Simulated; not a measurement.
NaI (CsCl type) at its r2SCAN geometry, run in a PAW code at 2 levels of theory. No spin polarisation. The prototype was imposed, so other structures may be more stable.

The DDH-PBE0 input:
```yaml
crystal:
  lattice:
    - [4.0405366006, 0.0, 0.0]
    - [0.0, 4.0405366006, 0.0]
    - [0.0, 0.0, 4.0405366006]
  atoms:
    - { symbol: Na, position: [0.0, 0.0, 0.0] }
    - { symbol: I, position: [0.5, 0.5, 0.5] }
  host: atoms
kpoints:
  mp_grid: { grid: [4, 4, 4] }
  band_path:
    path:
      - [0.0, 0.0, 0.0]
      - [0.0, 0.5, 0.0]
      - [0.5, 0.5, 0.0]
      - [0.5, 0.5, 0.5]
      - [0.0, 0.5, 0.5]
    npoints: 1
hamiltonian:
  xc:
    exchange: pbe
    correlation: pbe
    exx: { coeff: inverse_dielectric }
scf:
  occupations: { method: fixed }
  n_extra_bands: 4
output:
  forces: true
  stress: true
  eigenvalues: true
```

Main results, then, where recorded, the levels near the gap in eV from the Fermi energy (columns number the bands from 0), one row a point of the path (Γ, X, M, R, M):
```
Crystal: 2 atoms, lattice volume = 65.966 Å³
Symmetry: 48 space group operations
Space group: Pm-3m (ITA 221)
```
```
ε∞ on k-mesh 4×4×4 of a primitive cell: xx 3.7252, yy 3.7252, zz 3.7252; 3/Tr ε∞, of that cell with its empty space = 0.26844429061939856
Basis set: ecut = 420 eV, 1309 PW (Γ)
k-points: 10 of 64
hybrid outer 1: dexx = +5.011e-3 eV, tail = 2.38e-5 eV
hybrid outer 2: dexx = +1.661e-7 eV, tail = 3.18e-8 eV, Δε = 5.97e-3 eV
hybrid SCF converged: 2 outer / 8 inner (+2 warm-up)
Free energy (F): -9006.113758 eV
Fermi energy:    3.182539 eV
--- Stress (GPa, compression-positive) ---
        0.136933       0.000000       0.000000
        0.000000       0.136933       0.000000
        0.000000       0.000000       0.136933
  P = ⅓ Tr σ = 0.1369 GPa (1.369 kbar)
```
```tsv
band_9	band_10	band_11	band_12	band_13	band_14	band_15
-12.953	-0.719	-0.719	-0.719	4.034	7.335	7.335
-12.576	-3.590	-0.359	-0.359	6.412	8.299	8.933
-12.251	-2.863	-2.863	0.000	4.479	8.904	10.217
-11.936	-2.320	-2.320	-2.320	5.875	5.875	5.875
-12.251	-2.863	-2.863	0.000	4.479	8.904	10.217
```

The DDH-PBE0 gap is indirect, 4.03 eV (M to Γ), below the direct gap of 4.48 eV at M.

PBE0. Against the first input these blocks differ (the band path and keys that only write files left aside):
```yaml
hamiltonian:
  xc: pbe0
```
(crystal.host left out)

```
Basis set: ecut = 420 eV, 1309 PW (Γ)
k-points: 10 of 64
hybrid outer 1: dexx = +4.078e-3 eV, tail = 1.69e-5 eV
hybrid outer 2: dexx = +1.158e-7 eV, tail = 2.04e-8 eV, Δε = 4.53e-3 eV
hybrid SCF converged: 2 outer / 8 inner (+2 warm-up)
Free energy (F): -9005.797174 eV
Fermi energy:    3.257419 eV
--- Stress (GPa, compression-positive) ---
        0.159740       0.000000       0.000000
        0.000000       0.159740       0.000000
        0.000000       0.000000       0.159740
  P = ⅓ Tr σ = 0.1597 GPa (1.597 kbar)
```
```tsv
band_9	band_10	band_11	band_12	band_13	band_14	band_15
-12.875	-0.715	-0.715	-0.715	3.911	7.215	7.215
-12.502	-3.569	-0.356	-0.356	6.288	8.160	8.805
-12.179	-2.845	-2.845	0.000	4.361	8.773	10.082
-11.868	-2.305	-2.305	-2.305	5.757	5.757	5.757
-12.179	-2.845	-2.845	0.000	4.361	8.773	10.082
```

PBE0 gives an indirect gap of 3.91 eV, from M to Γ; the least direct gap is 4.36 eV at M. The mean stress, +0.2 GPa, is small, and the program warns that its thresholds are loose for a hybrid's stress.

Totals of different functionals can't be compared.

Spin-orbit coupling is left out, which matters wherever the heavy atoms make up the band edges.

The meshes of the hybrids are coarse, so their gaps aren't converged to the digits shown.

Run times: 6 timed runs behind this (inputs of 2 atoms) needed 6.9 to 94 s of wall time each (median 31 s), on 2 threads (processor not recorded). For example: PBE band structure, 6.9 s; PBE relaxation, 20 s; r2SCAN relaxation, 22 s; PBE0 single point, 94 s. Launch command: `dft run input.yaml --threads 2 --pin off --max-ram 2211MiB --backend cpu --events-out ev --progress --plain --runs-dir out`. The times give a sense of scale, and aren't a controlled comparison. The program was a development build.
